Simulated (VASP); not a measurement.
SnPbS3: single point with PBE

SnPbS3:

```
Pb Sn S
1.0
     5.00111    0.00000    0.00000
     0.00000    5.00111    0.00000
     0.00000    0.00000    5.00111
Pb Sn S
1 1 3
Direct
  0.00000 0.00000 0.00000
  0.50000 0.50000 0.50000
  0.50000 0.50000 0.00000
  0.50000 0.00000 0.50000
  0.00000 0.50000 0.50000
```

The cell comes from a database or a generator and needn't be the stable form of this composition.

```
Program                : VASP 6.6.1
Task                   : single point
Functional             : PBE
Potentials or basis    : VASP PAW PBE potentials, release 64 (Pb_d, Sn_d, S)
Cutoff                 : 520 eV
k mesh                 : 4 × 4 × 4
Occupations            : gaussian, width 0.05 eV
Spin                   : no spin polarisation
Dipole correction      : no
Further INCAR settings : ALGO = Fast; EDIFF = 1e-06; NBANDS = 31
```

The pressure is 0.7 GPa and the band gap on the k mesh is none (metal or under the smearing width).

Levels at points of the mesh, in eV from the Fermi level:
| k point | band 19 | band 20 | band 21 | band 22 | band 23 | band 24 | band 25 | band 26 | band 27 | band 28 |
| --- | --- | --- | --- | --- | --- | --- | --- | --- | --- | --- |
| (0.00, 0.00, 0.00) | -1.47 | -1.47 | -1.47 | -1.16 | -1.16 | -1.16 | 3.36 | 3.36 | 3.36 | 5.47 |
| (0.50, 0.00, 0.00) | -2.18 | -1.66 | -1.55 | -1.05 | -1.05 | 0.46 | 2.07 | 2.45 | 2.45 | 4.43 |
| (0.50, 0.50, 0.00) | -2.41 | -1.74 | -1.74 | -1.20 | 0.00 | 1.16 | 2.27 | 2.27 | 3.43 | 3.90 |
| (0.50, 0.50, 0.50) | -1.17 | -1.17 | 0.01 | 0.01 | 0.01 | 2.76 | 2.76 | 2.76 | 3.51 | 3.51 |

Wall time 79 s on 1 thread of AMD EPYC 7R43 64-Core Processor (Zen 3) (shared host), peak memory 0.22 GiB.

Spin-orbit coupling is left out, which matters for the levels of Pb.
